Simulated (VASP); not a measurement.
A run of VASP 6.6.1 is set up as follows.

File POSCAR:

```
BP                                      
1.0
    3.2047102931      0.0000000000      0.0000000000
    0.0000000000      4.5321447600      0.0000000000
    0.0000000000      0.0000000000      3.2330946024
  B               P             
     2     2
Direct
     0.0000000000000000    0.0000000000000000    0.0000000000000000
     0.5000000000000000    0.5000000000000000    0.5000000000000000
     0.0000000000000000    0.2500000000000000    0.5000000000000000
     0.5000000000000000    0.7500000000000000    0.0000000000000000
```

INCAR.step1

```
SYSTEM = BP
PREC = Accurate ; ENCUT = 520
EDIFF = 1E-7 ; ISMEAR = 0
SIGMA = 0.02 ; LREAL = .FALSE.
LASPH = .TRUE. ; NELM = 100
ALGO = Fast ; ISIF = 2
LWAVE = .FALSE. ; LCHARG = .TRUE.
GGA = PE ; NBANDS = 16
KPAR = 4
```

KPOINTS.step1

```
Automatic mesh
0
G
  8 5 8
  0 0 0
```

File INCAR.step2:

```
SYSTEM = BP
PREC = Accurate ; ENCUT = 520
EDIFF = 1E-7 ; ISMEAR = 0
SIGMA = 0.05 ; LREAL = .FALSE.
LASPH = .TRUE. ; NELM = 100
ALGO = Fast ; ISIF = 2
LWAVE = .FALSE. ; LCHARG = .FALSE.
GGA = PE ; NBANDS = 16
ICHARG = 11 ; KPAR = 4
```

File KPOINTS.step2:

```
path GXMGZRAZ,XR,MA
20
line-mode
reciprocal
 0.0000000000  0.0000000000  0.0000000000  G
 0.0000000000  0.0000000000 -0.5000000000  X

 0.0000000000  0.0000000000 -0.5000000000  X
-0.5000000000  0.0000000000 -0.5000000000  M

-0.5000000000  0.0000000000 -0.5000000000  M
 0.0000000000  0.0000000000  0.0000000000  G

 0.0000000000  0.0000000000  0.0000000000  G
 0.0000000000 -0.5000000000  0.0000000000  Z

 0.0000000000 -0.5000000000  0.0000000000  Z
 0.0000000000 -0.5000000000 -0.5000000000  R

 0.0000000000 -0.5000000000 -0.5000000000  R
-0.5000000000 -0.5000000000 -0.5000000000  A

-0.5000000000 -0.5000000000 -0.5000000000  A
 0.0000000000 -0.5000000000  0.0000000000  Z

 0.0000000000  0.0000000000 -0.5000000000  X
 0.0000000000 -0.5000000000 -0.5000000000  R

-0.5000000000  0.0000000000 -0.5000000000  M
-0.5000000000 -0.5000000000 -0.5000000000  A
```

Potentials or basis: VASP PAW PBE potentials, release 64 (B, P).

Command:

```console
$ cat potpaw_PBE.64/B/POTCAR potpaw_PBE.64/P/POTCAR > POTCAR
$ cp INCAR.step1 INCAR
$ cp KPOINTS.step1 KPOINTS
$ mpirun -np 4 vasp_std > vasp.out
$ cp INCAR.step2 INCAR
$ cp KPOINTS.step2 KPOINTS
$ mpirun -np 4 vasp_std > vasp.out
```

Question: What does it give for the band gap on the k mesh?

Answer: 1.18 eV.

Question: What does it give for the band gap along the path?

Answer: 1.17 eV.

Levels at the corners of the path, in eV from the valence-band top:
```
point  band 5  band 6  band 7  band 8  band 9  band 10  band 11  band 12
    Γ   -4.09   -0.05   -0.03    0.00    1.26     1.62     3.29     3.35
    X   -5.24   -5.24   -1.96   -1.96    3.83     3.83     6.39     6.39
    X   -5.24   -5.24   -1.96   -1.96    3.83     3.83     6.39     6.39
    M   -4.11   -4.11   -4.10   -4.10    1.33     1.33     1.66     1.66
    M   -4.11   -4.11   -4.10   -4.10    1.33     1.33     1.66     1.66
    Γ   -4.09   -0.05   -0.03    0.00    1.26     1.62     3.29     3.35
    Γ   -4.09   -0.05   -0.03    0.00    1.26     1.62     3.29     3.35
    Z   -2.83   -2.83   -2.72   -2.72    1.76     1.76     4.93     4.93
    Z   -2.83   -2.83   -2.72   -2.72    1.76     1.76     4.93     4.93
    R   -1.78   -1.78   -1.72   -1.72    3.78     3.78     4.68     4.68
    R   -1.78   -1.78   -1.72   -1.72    3.78     3.78     4.68     4.68
    A   -5.67   -5.67   -5.47   -5.47    5.36     5.36     6.78     6.78
    A   -5.67   -5.67   -5.47   -5.47    5.36     5.36     6.78     6.78
    Z   -2.83   -2.83   -2.72   -2.72    1.76     1.76     4.93     4.93
    X   -5.24   -5.24   -1.96   -1.96    3.83     3.83     6.39     6.39
    R   -1.78   -1.78   -1.72   -1.72    3.78     3.78     4.68     4.68
    M   -4.11   -4.11   -4.10   -4.10    1.33     1.33     1.66     1.66
    A   -5.67   -5.67   -5.47   -5.47    5.36     5.36     6.78     6.78
```

Caveat: the log is that of the step along the path at fixed density, whose energy, stress, charges and moments have no meaning. PBE gaps usually lie below the measured ones, often by a third to a half.

The PBE band structure behind this (4 atoms in its input) took 15 s (wall time) on 4 MPI ranks of AMD EPYC 9R45 (Zen 5). The host was shared, so the time is rough.
